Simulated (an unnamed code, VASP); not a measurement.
# ZrB: VASP beside the unnamed code

```
Zr B
1.0
     2.48841    0.00000    0.00000
    -1.24421    2.15503    0.00000
     0.00000    0.00000    4.69614
Zr B
1 1
Direct
  0.00000 0.00000 0.00000
  0.00000 0.00000 0.50000
```

Alike in both runs: task relaxation of cell and atoms; functional PBE; k mesh 6 × 6 × 4; occupations gaussian, width 0.1 eV; no spin polarisation.

|  | VASP | unnamed code |
| --- | --- | --- |
| version | VASP 6.6.1 | unnamed code |
| potentials or method | VASP PAW PBE potentials, release 64 (Zr_sv, B) | scalar-relativistic, plane waves, PAW |
| plane-wave cutoff (eV) | 600 | 420 |
| valence electrons in the cell | 15 | 15 |

```csv
,VASP,unnamed code,unnamed code less VASP
"gap on the k mesh at the Fermi level, each at its own relaxed structure (eV)",none,none,-
relaxed volume (Å³/atom),18.23,18.21,-0.020
relaxed cell length with the largest relative difference (Å),2.953,2.951,-0.0028
energy change over the relaxation (meV/atom),-729,-721,+7.8
```

A gap of «none» marks a metal or a gap that the smearing closes.

Caveats: the k mesh is coarse (spacing up to 0.49 Å⁻¹), so the values aren't converged; the volume moved by over 15 % (VASP).

Time and hardware:

|  | VASP | unnamed code |
| --- | --- | --- |
| wall time | not given | 12 s |
| run on | 1 core | 1 thread |
| processor | Intel Xeon 6975P-C | Arm Neoverse N1 |
| launch command | `mpirun -np 1 vasp_std > vasp.out` | `dft run input.yaml --threads 1 --pin off --max-ram 2560MiB --backend cpu --events-out ev --progress --plain --runs-dir out` |

Each run was timed once on a host shared with other jobs, which can slow it. The unnamed code's time covers its whole relaxation, of 9 steps. The unnamed code was a development build. These times show the scale of the cost.
